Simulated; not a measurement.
**Mg3O2 under compression: one row to predict**

The structure comes from a proposed guess, relaxed at this level; another structure or a mixture of phases may lie lower.

Level of theory: DFT PBE, scalar-relativistic, plane waves, PAW. Settings of the last relaxation (5-atom cell): 420 eV, 12×12×12 k points, Gaussian smearing of 0.10 eV, no spin polarisation.

```yaml
crystal:
  lattice:
    - [1.52888, 0.88270, 7.46305]
    - [-1.52888, 0.88270, 7.46305]
    - [0.00000, -1.76540, 7.46305]
  atoms:
    - { symbol: Mg, position: [0.22312, 0.22312, 0.22312] }
    - { symbol: Mg, position: [0.77688, 0.77688, 0.77688] }
    - { symbol: Mg, position: [0.00000, 0.00000, 0.00000] }
    - { symbol: O, position: [0.61235, 0.61235, 0.61235] }
    - { symbol: O, position: [0.38765, 0.38765, 0.38765] }
```

The cell was set to several volumes, with shape and atoms relaxed at each where symmetry leaves them free. Pressure is positive in compression, and energies count from the lowest row. No row has a gap on its mesh.

```
row  V (Å³/atom)  P (GPa)  ΔE (meV/atom)
  1       10.636    16.38           66.1
  2       10.998        ?              ?
  3       11.361     6.88           14.6
  4       11.724     3.14            3.4
  5       12.086     0.00            0.0
  6       12.449    -2.63            3.1
  7       12.811    -4.91           11.8
  8       13.295    -7.47           30.7
```

Question: Find B = −V·ΔP/ΔV from rows 4 and 6 and from rows 1 and 3, and from the two its slope B′ and its value B0 at zero pressure.

Answer: Rows 4 and 6 give −(11.724 + 12.449)/2 × (-2.63 − (3.14))/(12.449 − 11.724) = 96.2 GPa at a mean pressure of 0.26 GPa. Rows 1 and 3 give −(10.636 + 11.361)/2 × (6.88 − (16.38))/(11.361 − 10.636) = 144.1 GPa at a mean pressure of 11.63 GPa. So B′ = (144.1 − 96.2)/(11.63 − (0.26)) = 4.21 and B0 = 96.2 − 4.21 × (0.26) = 95.1 GPa. A third-order Birch–Murnaghan fit to all the energies gives B0 = 96.7 GPa and B′ = 4.5.

Question: Estimate the pressure and energy of row 2.

Answer: From row 5, V0 = 12.086 × (1 + (0.00)/95.1) = 12.086 Å³/atom. Murnaghan's form P = (B0/B′)·[(V0/V)^B′ − 1] gives (95.1/4.21) × [(12.086/10.998)^4.21 − 1] = 11.01 GPa; the computed pressure is 11.25 GPa, so the estimate is off by -0.24 GPa. The work of compression from row 3, with the mean of the two pressures, gives ΔE = 14.6 + (11.01 + 6.88)/2 × (11.361 − 10.998)/160.2 × 1000 = 34.9 meV/atom (1 eV/Å³ = 160.2 GPa); the computed value is 35.0 meV/atom.

All volumes keep the k mesh of the relaxed cell. A later test with randomly moved atoms came back to the same energy, though modes that don't fit the test's cell weren't probed.

Wall-clock times with 5 atoms in the input, where recorded: PBE cell relaxation (2 runs), 26 s to 2.4 min each; PBE fixed-volume relaxation (7 runs), 80 s to 2.1 min each. They ran on one thread of AMD EPYC (Zen 3). Launch command: `dft run input.yaml --threads 1 --pin off --max-ram 2560MiB --backend cpu --events-out ev --progress --plain --runs-dir out`. This isn't a like-for-like benchmark. The hosts were shared, and the program was a development build.
